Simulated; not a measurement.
# NiO: two electronic states of one cell

Aim: solve NiO (a cell made from a known one by substitution) from each of its saved states, at one geometry and mesh, and see which is lowest and how they differ.

Method: DFT, r2SCAN, with U_eff = 2.04 eV on Ni d, plane waves, PAW.

### 1 The structure

Cell: a = 3.012 Å, b = 3.037 Å, c = 3.092 Å, α = 60.43°, β = 58.94°, γ = 61.87°. First neighbours, in Å: O1: 4 Ni at 1.62 to 2.05; Ni2: 4 O at 1.62 to 2.05.

Coordinates:

```
CELL_PARAMETERS angstrom
0.00555 2.18603 2.07198
2.18473 -0.03192 2.10945
2.16654 2.20532 -0.01373
ATOMIC_POSITIONS crystal
O 0.24515 0.23095 0.23273
Ni 0.04816 0.03908 0.87760
```

The states: A, Ni2 up (collinear spin); B, no atom with a moment over 0.3 μB (no spin polarisation). Each run reads its own saved solution as saved_state.

### 2 State A: the run

Contents of input.yaml:

```yaml
crystal:
  lattice:
    - [0.005549, 2.186031, 2.071981]
    - [2.184732, -0.031924, 2.109454]
    - [2.166543, 2.205315, -0.013734]
  atoms:
    - { symbol: O, position: [0.245154, 0.230955, 0.232731] }
    - { symbol: Ni, position: [0.048165, 0.039079, 0.877598] }
kpoints:
  mp_grid: { grid: [7, 7, 7], shift: [0.0, 0.0, 0.0] }
magnetization:
  spin_polarized: true
scf:
  occupations: { method: fermi_dirac }
  lower_state_search: "off"
  max_iter: 200
hamiltonian:
  pseudopotentials: { kind: paw }
  xc: r2scan
  hubbard:
    projectors: all-electron-ortho-atomic
    sites: [{ species: Ni, l: d, u_eff: 2.04 }]
    double_counting: amf
basis:
  ecutwfc: 500
  fft_grid_basis: typed
output:
  forces: true
  stress: true
  eigenvalues: true
  bader: true
  populations: true
  elf: true
  write_potential: true
  volumetric_format: npy
  dos:
    e_range: [-12, 8]
    de: 0.05
    projected: { site_lists: { Ni: [Ni], O: [O] } }
checkpoint:
  read: saved_state
```

### 4 State B: the run

input.yaml: that of step 2 with these lines changed.

```diff
@@ -11,3 +11,3 @@
 magnetization:
-  spin_polarized: true
+  spin_polarized: false
 scf:
```

(Steps that only read results are left out.)

**Question.** What will these runs give? Wanted: for each run, free energy; largest site moment; size of the net moment; gap; pressure; largest force.

The runs gave:

```csv
state,free energy (meV/atom),largest site moment (μB),size of the net moment (μB/cell),gap (eV),pressure (GPa),largest force (eV/Å),SCF cycles
A,0.0,1.53,2.00,0.30,46.1,6.28,10
B,347.2,–,–,metal,22.0,4.62,9
```

**Reading.** State A lies lowest, 347.2 meV per atom under state B. They differ in kind: A is gapped, B is a metal. The atoms are far from rest (forces to 6.3 eV/Å), so order and character hold for this geometry alone. At the same volume their pressures differ by 24.1 GPa, the state with the larger moments having the higher pressure, so it wants the larger volume. Not all runs allow spin: where it is off, the gap in energy is mostly the cost of forbidding moments, not two ends of one search.

Keep in mind: a band edge lies within two smearing widths of the Fermi level; atoms or cell far from equilibrium; gaps of Fe, Co and Ni magnets can come out low on these datasets; the k mesh is coarse for a cell without a gap.

Time and hardware: of two timed runs behind this (inputs of 2 atoms), the shorter took 43 s of wall time and the longer 66 s, on one thread (processor not recorded). The program was a development build.
